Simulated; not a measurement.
**Polymorphs of Yb2B2Mo**

Method: DFT PBE, scalar-relativistic, plane waves, PAW. Settings: cutoff 420 eV, Γ-centred meshes spaced at most about 0.3 Å⁻¹, and about 0.25 Å⁻¹ or finer for metals (2π included), Gaussian smearing. No spin polarisation.

Formation energies are uncorrected and refer to the elements' standard structures at the same level.

These are static total energies at zero pressure. The comparison covers the computed candidates alone. The 4f shell of Yb is treated without a Hubbard U.

Invented guesses were relaxed alike, and ends that match in structure were merged. ΔE counts from the first row. Coordination counts B atoms around Mo and Yb (those within 1.25 times the shortest such distance or 1.15 times the sum of covalent radii, 1.27 where that leaves under three; a plus sign parts nearer from farther groups; the shortest distance is added where it exceeds 1.18 times the sum of covalent radii; a slash parts the counts of unlike sites). The ends were matched against large subsets of the Crystallography Open Database and the Materials Project, so a missing match doesn't prove that a structure is unreported.

| # | reached from | type and space group | atoms | Å³/atom | coordination | ΔE (meV/atom) | gap on mesh (eV) | in databases |
| --- | --- | --- | --- | --- | --- | --- | --- | --- |
| 1 | EuAl2Si2 type (P-3m1) | P-3m1 (No. 164) | 5 | 17.2 | Yb 3, Mo 6 | 0 | 0.00 | no match |
| 2 | Na2PtC2 type (P-3m1) | P-3m1 (No. 164) | 5 | 19.7 | Yb 3, Mo 2 | 384 | 0.00 | no match |
| 3 | random cell | P-6m2 (No. 187) | 5 | 16.6 | Yb 3/2+3, Mo 2+3 | 402 | 0.00 | no match |
| 4 | Sr2ZnN2 type (I4/mmm) | I4/mmm (No. 139) | 5 | 18.3 | Yb 5, Mo 2 | 417 | 0.00 | no match |
| 5 | YbCo2Ge2 type (I4/mmm) | I4/mmm (No. 139) | 5 | 15.0 | Yb 4, Mo 8 | 647 | 0.00 | no match |
| 6 | random cell | P6/mmm (No. 191) | 5 | 22.3 | Yb 6 from 3.6 Å, Mo 6 | 755 | 0.00 | no match |

The lowest: Space group P-3m1 (No. 164), trigonal, a = 3.320 Å, c = 8.995 Å. Yb has 3 B at 2.52 Å, 6 Yb at 3.32 Å and 3 Mo at 3.42 Å; B has 3 Mo at 2.26 Å and 3 Yb at 2.52 Å; Mo has 6 B at 2.26 Å, 6 Mo at 3.32 Å and 6 Yb at 3.42 Å. Its energy over the elements is +0.02 eV/atom. The formation energy is too near zero to say whether this cell lies below the elements. An observed structure of this formula, if there is one, may be missing.

```
Yb B Mo
1.0
     3.32035    0.00000    0.00000
    -1.66017    2.87551    0.00000
     0.00000    0.00000    8.99499
Yb B Mo
2 2 1
Direct
  0.33333 0.66667 0.68478
  0.66667 0.33333 0.31522
  0.33333 0.66667 0.13398
  0.66667 0.33333 0.86602
  0.00000 0.00000 0.00000
```

The second: Space group P-3m1 (No. 164), trigonal, a = 4.354 Å, c = 6.009 Å. Yb is surrounded by 3 B at 2.57 Å and 3 Mo at 3.01 Å; around B lie 1 B at 1.59 Å, 1 Mo at 2.21 Å and 3 Yb at 2.57 Å; around Mo lie 2 B at 2.21 Å and 6 Yb at 3.01 Å. Counting B atoms around Mo and Yb, the first has Yb 3, Mo 6 and the second has Yb 3, Mo 2. The second holds B–B pairs (shortest 1.59 Å); in the first the shortest B–B distance is 3.08 Å. Cells relaxed within their symmetry can be saddle points. Some candidate types were left out of the draw beforehand, so a known form may be missing.
